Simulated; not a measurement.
An ordered 4-atom cell of AgSbSe2 on the rocksalt lattice (R-3m), relaxed with r2SCAN, was run under altered settings. All numbers are computed, without spin polarisation but where a row says otherwise.

```
Ag Sb Se
1.0
     2.05188    1.18465    6.54639
    -2.05188    1.18465    6.54639
     0.00000   -2.36930    6.54639
Ag Sb Se
1 1 2
Direct
  0.00000 0.00000 0.00000
  0.50000 0.50000 0.50000
  0.25174 0.25174 0.25174
  0.74826 0.74826 0.74826
```

The base run's other keys:
```yaml
kpoints:
  mp_grid: { grid: [4, 4, 4] }
hamiltonian:
  xc: hse06
scf:
  occupations: { method: fermi_dirac, width: 0.02 }
  n_extra_bands: 5
```

It takes 26 iterations with 1857 plane waves at 420 eV and 13 k points, and leaves a mean stress of -0.42 GPa. The gap over this mesh is 0.323 eV.

Outcomes, with energy and stress as changes against the base:
```tsv
setting	outcome	ΔF (meV/atom)	Δ mean stress (GPa)	gap on the mesh (eV)	iterations
PBE hybrid, exx coeff 1.5, unscreened	refused	–	–	–	–
hamiltonian.xc: cam_b3lyp	converged	–	+1.9	2.494	34
basis.ecutwfc: 80	converged, warned	+415614	+87.8	none	30
scf.n_extra_bands: 0	refused	–	–	–	–
```
A dash marks a value that wasn't obtained or can't be compared. Stress is positive in compression.

- PBE hybrid, exx coeff 1.5, unscreened. The program doesn't start. Error: invalid value for `hamiltonian.xc.exx.coeff`: must be finite and in (0, 1]; got 1.5
- hamiltonian.xc: cam_b3lyp. The mean stress moves by +1.9 GPa and the gap on the mesh by +2.171 eV (to 2.494). It's another functional on the same cell, so totals aren't comparable.
- basis.ecutwfc: 80. 141 plane waves in place of 1857. The free energy moves by +415614 meV an atom, the mean stress by +87.8 GPa and the gap on the mesh by -1.840 eV (no gap is left). The basis is too small: these are errors of the cutoff. Warned: cutoff below recommended, filled band counts differ across k points.
- scf.n_extra_bands: 0. The program doesn't start. Error: inconsistent input (scf.n_extra_bands, scf.occupations.method): n_bands = 33 leaves no empty band above the 33 bands per channel that the deck's 66 electrons occupy, and the occupations search for the Fermi level (a smearing at a finite width, or tetrahedra) […]

No spin-orbit coupling is included; it can move band edges with weight on the heavy atoms by tenths of an eV.

The stress of a hybrid is loosely converged in these runs.
